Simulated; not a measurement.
**Cu started in the widest void in zincblende SiC, 65 atoms, charge +1**

These are results of DFT, PBEsol, PAW, plane waves, not measurements.

Command:

```sh
dft run in.yaml --threads 8 --pin off --max-ram 118750MiB --runs-dir r --events-out ev --progress --plain --backend cuda --devices 0, --max-vram 170GiB
```

The input less its lattice and atoms:

```yaml
crystal:
  symmetry: { detect: false }
kpoints:
  mp_grid: { grid: [1, 1, 1], shift: [0.25, 0.25, 0.25] }
hamiltonian:
  xc: pbesol
total_charge: 1
scf:
  occupations: { method: fermi_dirac, width: 0.01 }
relax:
  f_tol: 0.03
  max_steps: 80
  escape_saddle: false
  adjacent_minimum: "off"
output:
  forces: true
  eigenvalues: true
  populations: true
  charged_corrections: { epsilon: 9.7 }
```

Start:

```
Si C Cu
1.0
     8.71371    0.00000    0.00000
     0.00000    8.71371    0.00000
     0.00000    0.00000    8.71371
Si C Cu
32 32 1
Direct
  0.00023 0.99864 0.00256
  0.99902 0.99519 0.49988
  0.00238 0.49783 0.99904
  0.00102 0.49756 0.49926
  0.49853 0.99738 0.99830
  0.49687 0.99851 0.50038
  0.49795 0.50189 0.00002
  0.49673 0.50386 0.49826
  0.25046 0.24968 0.00015
  0.25061 0.24865 0.50248
  0.25095 0.75333 0.99953
  0.25453 0.75269 0.49955
  0.75240 0.25058 0.99540
  0.75112 0.25003 0.50096
  0.74748 0.75285 0.00153
  0.75038 0.74967 0.50176
  0.24732 0.99899 0.25017
  0.25213 0.99868 0.74724
  0.25203 0.50116 0.25189
  0.24893 0.50287 0.75101
  0.74737 0.99868 0.24902
  0.74999 0.00064 0.75118
  0.75252 0.50075 0.25099
  0.75247 0.50072 0.75436
  0.00080 0.25084 0.25458
  0.00385 0.24925 0.75331
  0.00098 0.74609 0.25300
  0.00153 0.75146 0.74673
  0.49782 0.25151 0.24995
  0.50008 0.24838 0.74584
  0.50104 0.74952 0.25069
  0.50079 0.74743 0.74944
  0.12491 0.12575 0.12451
  0.12704 0.12537 0.62050
  0.12341 0.62667 0.12481
  0.12736 0.62856 0.62416
  0.62582 0.12333 0.12427
  0.62104 0.12599 0.62509
  0.62515 0.62654 0.12387
  0.62614 0.62512 0.62705
  0.37603 0.37350 0.12266
  0.37321 0.37377 0.62242
  0.37854 0.87265 0.12028
  0.37395 0.87575 0.62566
  0.87564 0.37465 0.12503
  0.87403 0.37491 0.62149
  0.87167 0.87088 0.12939
  0.87234 0.87371 0.62668
  0.37547 0.12677 0.38040
  0.37510 0.12368 0.87800
  0.37634 0.62352 0.37432
  0.37496 0.62714 0.87802
  0.87679 0.12395 0.37658
  0.87667 0.12262 0.87189
  0.87089 0.62491 0.37738
  0.87745 0.62382 0.87141
  0.12404 0.36926 0.38065
  0.12470 0.37658 0.87420
  0.13080 0.87876 0.37376
  0.12447 0.87601 0.87551
  0.62541 0.37835 0.37231
  0.62645 0.37534 0.87885
  0.63011 0.87484 0.37283
  0.62199 0.87491 0.87601
  0.50392 0.49959 0.75155
```

Steps:

```json
{"step": "start", "energy less the first (eV)": "0.000", "largest force component (eV/Å)": "4.525"}
{"step": "1", "energy less the first (eV)": "-1.802", "largest force component (eV/Å)": "2.083"}
{"step": "2", "energy less the first (eV)": "-2.333", "largest force component (eV/Å)": "0.107"}
{"step": "3", "energy less the first (eV)": "-2.337", "largest force component (eV/Å)": "0.044"}
{"step": "4", "energy less the first (eV)": "-2.337", "largest force component (eV/Å)": "0.013"}
```

A structure on the way, about -1.80 eV from the start:

```xyz
65
Lattice="8.7137 0.0000 0.0000 0.0000 8.7137 0.0000 0.0000 0.0000 8.7137" Properties=species:S:1:pos:R:3 pbc="T T T"
Si    0.0110    8.7135    0.0033
Si    8.7111    8.7117    4.3501
Si    0.0119    4.3470    0.0066
Si    8.7125    4.3344    4.3491
Si    4.3488    8.6987    0.0039
Si    4.3416    0.0067    4.3520
Si    4.3496    4.3625    0.0649
Si    4.3456    4.3689    4.2805
Si    2.1814    2.1613    0.0107
Si    2.1577    2.1524    4.3448
Si    2.1734    6.5631    0.0188
Si    2.1785    6.5545    4.3521
Si    6.5528    2.1678    0.0120
Si    6.5548    2.1732    4.3554
Si    6.5325    6.5568    0.0210
Si    6.5607    6.5476    4.3424
Si    2.1454    8.7070    2.1880
Si    2.1862    8.6989    6.5259
Si    2.1847    4.3680    2.1854
Si    2.1110    4.3642    6.5410
Si    6.5203    8.7000    2.1775
Si    6.5589    0.0018    6.5404
Si    6.5533    4.3588    2.1844
Si    6.6144    4.3661    6.5551
Si    0.0022    2.1759    2.1984
Si    0.0177    2.1636    6.5535
Si    8.7077    6.5250    2.1689
Si    0.0035    6.5429    6.5269
Si    4.3558    2.1745    2.1758
Si    4.3603    2.1023    6.5096
Si    4.3628    6.5421    2.1754
Si    4.3689    6.5841    6.5379
C     1.0869    1.0886    1.0894
C     1.1069    1.0883    5.4375
C     1.0817    5.4536    1.0938
C     1.0821    5.4685    5.4358
C     5.4511    1.0676    1.0960
C     5.4522    1.0814    5.4397
C     5.4597    5.4645    1.0966
C     5.4655    5.4748    5.4361
C     3.2618    3.2461    1.0957
C     3.2417    3.2379    5.4097
C     3.2747    7.6224    1.0782
C     3.2551    7.6361    5.4329
C     7.6344    3.2700    1.0970
C     7.6301    3.2519    5.4260
C     7.6147    7.6273    1.0971
C     7.6294    7.6215    5.4441
C     3.2695    1.0970    3.2829
C     3.2619    1.0683    7.6485
C     3.2623    5.4562    3.2572
C     3.2549    5.4658    7.6590
C     7.6310    1.0834    3.2668
C     7.6286    1.0865    7.6188
C     7.6196    5.4459    3.2687
C     7.6466    5.4504    7.6257
C     1.0800    3.2475    3.2809
C     1.0750    3.2576    7.6380
C     1.0984    7.6410    3.2577
C     1.0902    7.6215    7.6295
C     5.4652    3.2671    3.2415
C     5.4818    3.2553    7.6652
C     5.4613    7.6268    3.2630
C     5.4544    7.6432    7.6444
Cu    4.3889    4.3485    6.5412
```

End:

```xyz
65
Lattice="8.7137 0.0000 0.0000 0.0000 8.7137 0.0000 0.0000 0.0000 8.7137" Properties=species:S:1:pos:R:3 pbc="T T T"
Si    0.0023    8.7125    0.0046
Si    0.0009    8.7104    4.3527
Si    0.0025    4.3554    0.0213
Si    0.0007    4.3544    4.3373
Si    4.3593    8.7130    0.0212
Si    4.3584    8.7106    4.3372
Si    4.3627    4.3596    0.1211
Si    4.3572    4.3515    4.2362
Si    2.1751    2.1710    0.0056
Si    2.1547    2.1509    4.3316
Si    2.1607    6.5535    0.0205
Si    2.1752    6.5385    4.3519
Si    6.5563    2.1578    0.0195
Si    6.5430    2.1706    4.3514
Si    6.5457    6.5417    0.0088
Si    6.5567    6.5528    4.3383
Si    2.1759    8.7107    2.1778
Si    2.1606    8.7108    6.5352
Si    2.1607    4.3544    2.1778
Si    2.0587    4.3525    6.5337
Si    6.5415    8.7122    2.1791
Si    6.5581    8.7128    6.5361
Si    6.5582    4.3554    2.1796
Si    6.6574    4.3587    6.5393
Si    0.0008    2.1719    2.1774
Si    0.0007    2.1565    6.5351
Si    0.0025    6.5375    2.1795
Si    0.0026    6.5540    6.5362
Si    4.3584    2.1565    2.1775
Si    4.3567    2.0558    6.5324
Si    4.3593    6.5541    2.1799
Si    4.3632    6.6545    6.5406
C     1.0920    1.0878    1.0928
C     1.0862    1.0820    5.4454
C     1.0887    5.4495    1.0963
C     1.0706    5.4606    5.4328
C     5.4536    1.0847    1.0962
C     5.4648    1.0663    5.4326
C     5.4675    5.4635    1.1161
C     5.4972    5.4916    5.4134
C     3.2574    3.2535    1.1114
C     3.2224    3.2165    5.3980
C     3.2688    7.6286    1.0958
C     3.2575    7.6441    5.4344
C     7.6324    3.2648    1.0955
C     7.6484    3.2533    5.4340
C     7.6312    7.6269    1.0941
C     7.6326    7.6285    5.4456
C     3.2686    1.0821    3.2630
C     3.2564    1.0668    7.6411
C     3.2565    5.4602    3.2478
C     3.2362    5.4931    7.6745
C     7.6300    1.0876    3.2685
C     7.6330    1.0849    7.6303
C     7.6331    5.4495    3.2656
C     7.6526    5.4632    7.6440
C     1.0861    3.2646    3.2628
C     1.0703    3.2519    7.6416
C     1.0921    7.6256    3.2687
C     1.0886    7.6292    7.6304
C     5.4650    3.2517    3.2469
C     5.4962    3.2328    7.6721
C     5.4536    7.6291    3.2655
C     5.4678    7.6491    7.6445
Cu    4.3494    4.3492    6.5286
```

The calculation finished and met its thresholds.

Time: 3.8 s of wall time on one NVIDIA GB200 with 8 processor threads, on a host shared with other runs; peak host memory 1.7 GiB.

(1) How much energy did the relaxation gain, and which atom moved most?

## Answers

(1) 2.34 eV in 4 steps, from a start with small random displacements (neighbours that lie too close to an added atom are first pushed off); atom 32 (Si) moved 0.14 Å, the median atom 0.04 Å (drift of the whole cell removed).
